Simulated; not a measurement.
Mg3CdS4, ordered on the wurtzite lattice (Cm) with 8 atoms a cell at its r2SCAN geometry, run in a PAW code at 3 levels of theory. Non-magnetic throughout. Whether this structure exists isn't addressed.

The PBE+SOC input:
```yaml
crystal:
  lattice:
    - [7.4267557629, -2.0307631376, -0.0348280462]
    - [7.4267557629, 2.0307631376, -0.0348280462]
    - [-3.2893337621, 0.0, 6.2072703065]
  atoms:
    - { symbol: Mg, position: [-0.0003156834, -0.0003156834, 0.3342034186] }
    - { symbol: Mg, position: [0.2506737017, 0.2506737017, 0.9173416709] }
    - { symbol: S, position: [0.8118020791, 0.8118020791, 0.1368544082] }
    - { symbol: S, position: [0.0622593275, 0.0622593275, 0.7276992207] }
    - { symbol: Mg, position: [0.503680883, 0.503680883, 0.8355918841] }
    - { symbol: Cd, position: [0.7497729105, 0.7497729105, 0.4168146255] }
    - { symbol: S, position: [0.3164580341, 0.3164580341, 0.6579710179] }
    - { symbol: S, position: [0.5556687476, 0.5556687476, 0.2235237541] }
kpoints:
  mp_grid: { grid: [6, 6, 4] }
  band_path:
    path:
      - [0.0, 0.0, 0.0]
      - [-0.2740606081, 0.2740606081, 0.0]
      - [0.2740606081, 0.7259393919, 0.0]
      - [0.5, 0.5, 0.0]
      - [0.5, 0.5, -0.5]
      - [0.2500289557, 0.7499710443, -0.5]
      - [-0.2500289557, 0.2500289557, -0.5]
      - [0.0, 0.0, -0.5]
      - [0.0, 0.5, -0.5]
    npoints: 1
hamiltonian:
  xc: pbe
scf:
  occupations: { method: fixed }
  n_extra_bands: 12
magnetization:
  noncollinear: true
  spin_orbit: true
output:
  forces: true
  stress: true
  eigenvalues: true
```

Main results, then, where recorded, the levels near the gap in eV from the Fermi energy (columns number the bands from 0), one row a point of the path (Γ, C, C₂, Y₂, M₂, D, D₂, A, L₂):
```
Crystal: 8 atoms, lattice volume = 186.771 Å³
Symmetry: 2 space group operations + 2 with time reversal
Magnetic group: BNS 8.33 (UNI 40)
```
```
Basis set: ecut = 420 eV, 3629 PW (Γ)
Bands: 86, of which v1, the nominal top of the filled ones, is band 74 counted from 1 (73 counted from 0)
k-points: 47 of 144 (time reversal used)
Free energy (F): -17646.841884 eV
Fermi energy:    4.221083 eV
--- Forces (eV/Å), atoms counted from 1 ---
  atom   1  Mg      0.00209      0.00000      0.00898
  atom   2  Mg    -0.01041      0.00000      0.00156
  atom   3  S       0.01169      0.00000    -0.01188
  atom   4  S       0.00308      0.00000      0.00001
  atom   5  Mg      0.01682      0.00000      0.00066
  atom   6  Cd    -0.00357      0.00000    -0.00563
  atom   7  S       0.00361      0.00000      0.01774
  atom   8  S     -0.02321      0.00000    -0.01140
--- Stress (GPa, compression-positive) ---
        1.111586       0.000000      -0.006042
        0.000000       1.140936       0.000000
       -0.006042       0.000000       1.113107
  P = ⅓ Tr σ = 1.1219 GPa (11.219 kbar)
```
```tsv
band_64	band_65	band_66	band_67	band_68	band_69	band_70	band_71	band_72	band_73	band_74	band_75	band_76	band_77	band_78	band_79
-0.727	-0.727	-0.673	-0.673	-0.108	-0.108	-0.037	-0.037	0.000	0.000	2.643	2.643	3.991	3.991	4.434	4.434
-1.486	-1.471	-1.279	-1.260	-1.182	-1.178	-0.930	-0.912	-0.755	-0.734	4.783	4.793	4.896	4.915	5.239	5.269
-1.486	-1.471	-1.279	-1.260	-1.182	-1.178	-0.930	-0.912	-0.755	-0.734	4.783	4.793	4.896	4.915	5.239	5.269
-0.693	-0.693	-0.622	-0.622	-0.569	-0.569	-0.213	-0.213	-0.074	-0.074	3.820	3.820	4.529	4.529	4.601	4.601
-0.957	-0.957	-0.687	-0.687	-0.606	-0.606	-0.300	-0.300	-0.240	-0.240	4.046	4.046	4.640	4.640	5.271	5.271
-1.289	-1.284	-0.946	-0.942	-0.831	-0.822	-0.745	-0.710	-0.615	-0.606	3.818	3.824	4.324	4.329	4.562	4.588
-1.289	-1.284	-0.946	-0.942	-0.831	-0.822	-0.745	-0.710	-0.615	-0.606	3.818	3.824	4.324	4.329	4.562	4.588
-1.005	-1.005	-0.710	-0.710	-0.659	-0.659	-0.383	-0.383	-0.181	-0.181	4.192	4.192	4.585	4.585	5.110	5.110
-1.103	-1.103	-1.041	-1.041	-0.949	-0.949	-0.847	-0.847	-0.541	-0.541	3.916	3.916	4.451	4.451	4.529	4.529
```

With PBE+SOC the gap is 2.64 eV and direct, at Γ.

**Question.** In the first input these blocks are replaced (the band path and keys that only write files left aside):
```yaml
hamiltonian:
  xc: r2scan
scf:
  occupations: { method: fixed }
  n_extra_bands: 6
```
(magnetization left out)
What comes out?

**Answer.**
```
Basis set: ecut = 500 eV, 4717 PW (Γ)
Bands: 43, of which v1, the nominal top of the filled ones, is band 37 counted from 1 (36 counted from 0)
k-points: 47 of 144 (time reversal used)
Free energy (F): -17682.188094 eV
Fermi energy:    3.935309 eV
--- Forces (eV/Å), atoms counted from 1 ---
  atom   1  Mg    -0.00016      0.00000    -0.00033
  atom   2  Mg    -0.00074      0.00000    -0.00039
  atom   3  S     -0.00011      0.00000      0.00038
  atom   4  S       0.00030      0.00000    -0.00017
  atom   5  Mg    -0.00035      0.00000    -0.00009
  atom   6  Cd      0.00019      0.00000    -0.00026
  atom   7  S       0.00055      0.00000      0.00046
  atom   8  S       0.00034      0.00000      0.00042
--- Stress (GPa, compression-positive) ---
       -0.000269       0.000000       0.000852
        0.000000      -0.001386       0.000000
        0.000844       0.000000      -0.000855
  P = ⅓ Tr σ = -0.0008 GPa (-0.008 kbar)
```
```tsv
band_32	band_33	band_34	band_35	band_36	band_37	band_38	band_39
-0.720	-0.714	-0.077	-0.039	0.000	3.218	4.553	4.972
-1.496	-1.288	-1.203	-0.935	-0.740	5.246	5.349	5.748
-1.496	-1.288	-1.203	-0.935	-0.740	5.246	5.349	5.748
-0.712	-0.619	-0.611	-0.199	-0.060	4.348	5.107	5.164
-0.981	-0.701	-0.629	-0.285	-0.230	4.575	5.197	5.846
-1.313	-0.962	-0.837	-0.732	-0.613	4.300	4.814	5.067
-1.313	-0.962	-0.837	-0.732	-0.613	4.300	4.814	5.067
-1.025	-0.721	-0.685	-0.378	-0.166	4.708	5.150	5.667
-1.121	-1.060	-0.957	-0.852	-0.545	4.399	4.936	5.006
```
With r2SCAN the gap is 3.22 eV and direct, at Γ. The mean stress is close to zero (0.00 GPa).

**Question.** Another run on the same cell gave
```
Basis set: ecut = 420 eV, 3629 PW (Γ)
Bands: 43, of which v1, the nominal top of the filled ones, is band 37 counted from 1 (36 counted from 0)
k-points: 14 of 32 (time reversal used)
hybrid outer 1: dexx = +1.617e-2 eV, tail = 1.05e-4 eV
hybrid outer 2: dexx = +5.226e-7 eV, tail = 5.49e-8 eV, Δε = 2.97e-3 eV, ΔF = 2.61e-3 eV/Å
Free energy (F): -17651.397836 eV
Fermi energy:    3.517911 eV
--- Forces (eV/Å), atoms counted from 1 ---
  atom   1  Mg    -0.00110      0.00000    -0.00646
  atom   2  Mg      0.01334      0.00000    -0.00009
  atom   3  S     -0.01046      0.00000      0.00335
  atom   4  S       0.00225      0.00000      0.00081
  atom   5  Mg    -0.00561      0.00000      0.00288
  atom   6  Cd      0.00446      0.00000      0.00152
  atom   7  S     -0.00371      0.00000    -0.00449
  atom   8  S       0.00089      0.00000      0.00251
--- Stress (GPa, compression-positive) ---
        0.017392       0.000000      -0.027851
        0.000000       0.160414       0.000000
       -0.027849       0.000000       0.065300
  P = ⅓ Tr σ = 0.0810 GPa (0.810 kbar)
```
```tsv
band_32	band_33	band_34	band_35	band_36	band_37	band_38	band_39
-0.760	-0.751	-0.077	-0.036	0.000	3.716	5.075	5.484
-1.579	-1.364	-1.277	-0.988	-0.780	5.869	5.975	6.310
-1.579	-1.364	-1.277	-0.988	-0.780	5.869	5.975	6.310
-0.751	-0.652	-0.641	-0.212	-0.068	4.971	5.617	5.642
-1.038	-0.734	-0.666	-0.302	-0.245	5.186	5.702	6.408
-1.390	-1.017	-0.884	-0.771	-0.649	4.912	5.343	5.618
-1.390	-1.017	-0.884	-0.771	-0.649	4.912	5.343	5.618
-1.085	-0.756	-0.719	-0.397	-0.182	5.320	5.649	6.245
-1.182	-1.123	-1.014	-0.899	-0.575	5.017	5.474	5.552
```
Which level of theory and mesh gave it?

**Answer.** It is HSE06, judged by the exchange loop and the size of the gap (a near hybrid could fit too), on 4×4×2; the blocks that differ from the first input, but for the band path:
```yaml
kpoints:
  mp_grid: { grid: [4, 4, 2] }
hamiltonian:
  xc: hse06
scf:
  occupations: { method: fixed }
  n_extra_bands: 6
```
(magnetization left out)
HSE06 gives a direct gap of 3.72 eV at Γ. The mean stress, +0.1 GPa, is small, and the program warns that its thresholds are loose for a hybrid's stress.

The hybrids run on coarser meshes, which limits their stresses and small splittings of levels.

Totals of different functionals, or with and without spin-orbit coupling, can't be compared.

Only the levels marked +SOC include spin-orbit coupling.

The meshes of the hybrids are coarse, so their gaps aren't converged to the digits shown.

Run times: 6 timed runs behind this (inputs of 8 atoms) took 35 s to 4.3 min of wall time each (median 1.7 min), on 4 threads of Arm Neoverse N1. For example: PBE band structure, 35 s; r2SCAN single point, 44 s; PBE relaxation, 68 s; r2SCAN relaxation, 2.4 min; HSE06 single point, 4.3 min. Launch command: `dft run input.yaml --threads 4 --pin off --max-ram 5529MiB --backend cpu --events-out ev --progress --plain --runs-dir out`. The times give a sense of scale, and aren't a controlled comparison. The hosts were shared with other jobs. The program was a development build.
